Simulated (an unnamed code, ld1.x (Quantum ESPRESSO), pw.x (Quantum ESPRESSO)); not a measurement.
Os (Z = 76): does the TM potential hold in the solid?

| Item | Value |
| --- | --- |
| Element | osmium |
| Generator | ld1.x (Quantum ESPRESSO) 7.5 |
| Type | norm-conserving Troullier–Martins (Kleinman–Bylander form) |
| Functional | PBE |
| Relativity | scalar-relativistic |
| Frozen core | [Xe] 4f14 |
| Valence charge | 8 |
| Reference configuration | 5d6 6s1 6p1 |
| Partial waves | 6s (bound): rc 1.80 bohr; 6p (bound): rc 2.45 bohr; 5d (bound): rc 1.55 bohr |
| Local potential | all-electron potential smoothed inside 2.10 bohr (lloc = -2) |
| Core correction | a·sin(br)/r model core inside 1.60 bohr |

Crystal test: sc Os in pw.x 7.5, no spin, 13³ k-points, Fermi–Dirac smearing 0.01 Ry, cutoffs 85/340 Ry. The reference is all-electron LAPW (unnamed code) with the same functional, mesh and smearing; V0 and B0 come from Birch–Murnaghan fits to the pressures at five volumes. Errors are pseudo minus all-electron; Δ is the rms difference of the E(V) curves that follow from these fits, minima aligned, over ±6 % about the mean V0. Mesh and smearing are coarse, so the numbers serve the comparison and aren't converged zero-temperature values; the lattice is a test structure that the element need not adopt.

All-electron: a0 = 2.558 Å (V0 = 16.75 Å³/atom), B0 = 267.5 GPa.

Task: How far does the potential miss the all-electron equation of state?

Result: mean pressure error (GPa): -3.36; a0 (Å): 2.548; a0 error (%): -0.42; B0 error (%): +1.6; Δ (meV/atom): 12.4. The logarithmic derivative shows an extra or strongly shifted pseudo pole above the reference energy (p near 1.44 Ry).

```csv
V (Å³/atom),P all-electron (GPa),P pseudo (GPa)
15.904,15.62,11.64
16.322,7.31,3.68
16.741,0.11,-3.22
17.160,-6.14,-9.20
17.578,-11.55,-14.37
```

Task: At the middle volume, how do free energy and pressure move when the wave cutoff is lowered (ecutrho kept at four times it)?

Result:

```json
{"cutoff (Ry)": "38", "shift of F (meV/atom)": "+57.1", "shift of P (GPa)": "-1.25"}
{"cutoff (Ry)": "51", "shift of F (meV/atom)": "+37.6", "shift of P (GPa)": "-0.42"}
{"cutoff (Ry)": "68", "shift of F (meV/atom)": "+4.9", "shift of P (GPa)": "-0.37"}
```

The run at the middle volume (84 k-points, 7 iterations) took about 13 s on one core of a shared host (Neoverse-V1, 32 threads, 247 GiB, load 25).
